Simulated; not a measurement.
**FeSi2: stress in a strained cell**

FeSi2 is deformed so: equal xx and yy strain of +2 %. What stress and forces result, by LAPW, PAW and all-electron datasets made for the crystal?

Computed with an electronic-structure code (DFT PBEsol, scalar-relativistic, unless a step's input says otherwise).

### Step 1. Starting point

Symmetry: P4/mmm, No. 123, tetragonal system. The conventional cell has a = 2.684 Å, b = 2.684 Å, c = 5.128 Å, α = 90.00°, β = 90.00°, γ = 90.00°. Around Fe (site symmetry 4/mmm) lie 8 Si at 2.35 Å and 4 Fe at 2.68 Å. Around Si (site symmetry 4mm) lie 4 Fe at 2.35 Å and 6 Si at 2.36 to 2.77 Å.

Coordinates:

```xyz
3
Lattice="2.6840 0.0000 0.0000 0.0000 2.6840 0.0000 0.0000 0.0000 5.1280" Properties=species:S:1:pos:R:3 pbc="T T T"
Fe    0.0000    0.0000    0.0000
Si    1.3420    1.3420    1.3846
Si    1.3420    1.3420    3.7434
```

Atoms are numbered in the order of the input: Fe1, Si2, Si3.

### Step 2. After the deformation

Space group P4/mmm before, P4/mmm after.

### Step 3. All-electron LAPW

input.yaml reads:

```yaml
crystal:
  lattice:
    - [2.73768, 0.0, 0.0]
    - [0.0, 2.73768, 0.0]
    - [0.0, 0.0, 5.128]
  atoms:
    - { symbol: Fe, position: [0.0, 0.0, 0.0], spin: 3.0 }
    - { symbol: Si, position: [0.5, 0.5, 0.27] }
    - { symbol: Si, position: [0.5, 0.5, 0.73] }
magnetization:
  spin_polarized: true
kpoints:
  mp_grid: { grid: [14, 14, 7] }
  band_path:
    path:
      - [0.0, 0.0, 0.0]
      - [0.0, 0.5, 0.0]
      - [0.5, 0.5, 0.0]
      - [0.0, 0.0, 0.0]
      - [0.0, 0.0, 0.5]
      - [0.0, 0.5, 0.5]
      - [0.5, 0.5, 0.5]
      - [0.0, 0.0, 0.5]
      - [0.0, 0.5, 0.0]
    npoints: 5
scf:
  occupations: { method: fermi_dirac, width: 0.08 }
hamiltonian:
  xc: pbesol
  pseudopotentials: { kind: all_electron, lapw: { basis_error: 0.0005 } }
output:
  forces: true
  stress: true
  eigenvalues: true
```

Command:

```console
dft run input.yaml --threads 1 --pin off --max-ram 6144MiB --backend cpu --events-out ev --progress --plain --runs-dir out
```

### Step 4. Frozen-core PAW

input.yaml reads:

```yaml
crystal:
  lattice:
    - [2.73768, 0.0, 0.0]
    - [0.0, 2.73768, 0.0]
    - [0.0, 0.0, 5.128]
  atoms:
    - { symbol: Fe, position: [0.0, 0.0, 0.0], spin: 3.0 }
    - { symbol: Si, position: [0.5, 0.5, 0.27] }
    - { symbol: Si, position: [0.5, 0.5, 0.73] }
magnetization:
  spin_polarized: true
kpoints:
  mp_grid: { grid: [14, 14, 7] }
scf:
  occupations: { method: fermi_dirac, width: 0.08 }
hamiltonian:
  xc: pbesol
  pseudopotentials: { kind: paw }
output:
  forces: true
  stress: true
  eigenvalues: true
  efg: { contact_densities: true }
```

### Step 5. All-electron PAW on datasets made for the crystal

input.yaml, as its differences from that of step 4:

```diff
@@ -17,3 +17,3 @@
   xc: pbesol
-  pseudopotentials: { kind: paw }
+  pseudopotentials: { kind: all_electron, datasets: crystal }
 output:
```

(Steps that only read results are left out.)

Q: Predict the outcome of this session. Wanted: pressure; largest shear or deviatoric stress.

As calculated:

```
                                 quantity                                              value
                                 pressure  LAPW -8.24, PAW -8.25, crystal datasets -8.24 GPa
largest shear or deviatoric stress (LAPW)                                           2.30 GPa
```

The largest part of the stress beyond the pressure is 2.30 GPa in size, in the zz component; the atoms are carried along and not relaxed. No run of the undeformed cell stands beside it, so the pressure holds what the given cell had before the change. PAW: stress within 0.03 GPa of LAPW, forces within 1 meV/Å. Crystal datasets: stress within 0.01 GPa of LAPW, forces within 1 meV/Å.

Timing: 3 timed runs behind this (inputs of 3 atoms) needed 17 s to 2 min of wall time each, on one thread of Arm Neoverse V2. The hosts were shared, so the times are rough. The program was a development build.
